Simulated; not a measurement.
The calculation used an electronic-structure code, DFT PBE, scalar-relativistic, plane waves, PAW. All cells share a 420 eV cutoff and Γ-centred k meshes spaced at most about 0.3 Å⁻¹ (about 0.25 or finer for metals, 2π included). No spin polarisation.

Temperature and zero-point effects are left out.

Question: Order these relaxed structures of Pt₂C by energy, lowest first, with the energy over the lowest of them.
1.

```cif
data_structure
_symmetry_space_group_name_H-M 'Fd-3m:1'
_symmetry_Int_Tables_number 227
_cell_length_a 8.8711
_cell_length_b 8.8711
_cell_length_c 8.8711
_cell_angle_alpha 90.000
_cell_angle_beta 90.000
_cell_angle_gamma 90.000
_cell_volume 698.13
loop_
_atom_site_label
_atom_site_type_symbol
_atom_site_symmetry_multiplicity
_atom_site_Wyckoff_symbol
_atom_site_fract_x
_atom_site_fract_y
_atom_site_fract_z
_atom_site_occupancy
Pt1 Pt 16 d 0.37500 0.62500 0.37500 1
C1 C 8 b 0.00000 0.00000 0.50000 1
```

2.

```cif
data_structure
_symmetry_space_group_name_H-M 'P-4m2'
_symmetry_Int_Tables_number 115
_cell_length_a 2.8303
_cell_length_b 2.8303
_cell_length_c 5.0734
_cell_angle_alpha 90.000
_cell_angle_beta 90.000
_cell_angle_gamma 90.000
_cell_volume 40.64
loop_
_atom_site_label
_atom_site_type_symbol
_atom_site_symmetry_multiplicity
_atom_site_Wyckoff_symbol
_atom_site_fract_x
_atom_site_fract_y
_atom_site_fract_z
_atom_site_occupancy
Pt1 Pt 2 g 0.50000 0.00000 0.71632 1
C1 C 1 a 0.00000 0.00000 0.00000 1
```

Answer: 2 (0 meV/atom), 1 (762 meV/atom). Forms: cell 2 P-4m2; cell 1 anti-beta-cristobalite type, Fd-3m. Counting C atoms around Pt (those within 1.25 times the shortest such distance or 1.15 times the sum of covalent radii): cell 2 has Pt 2; cell 1 has Pt 2. Both come from invented guesses. Even the lowest of the cells shown lies +0.48 eV/atom against the elements.

These runs have no spin–orbit coupling, which can matter for Pt. Cells relaxed within their symmetry can be saddle points. Some types were kept out of the candidates beforehand, so the set may lack a known form.
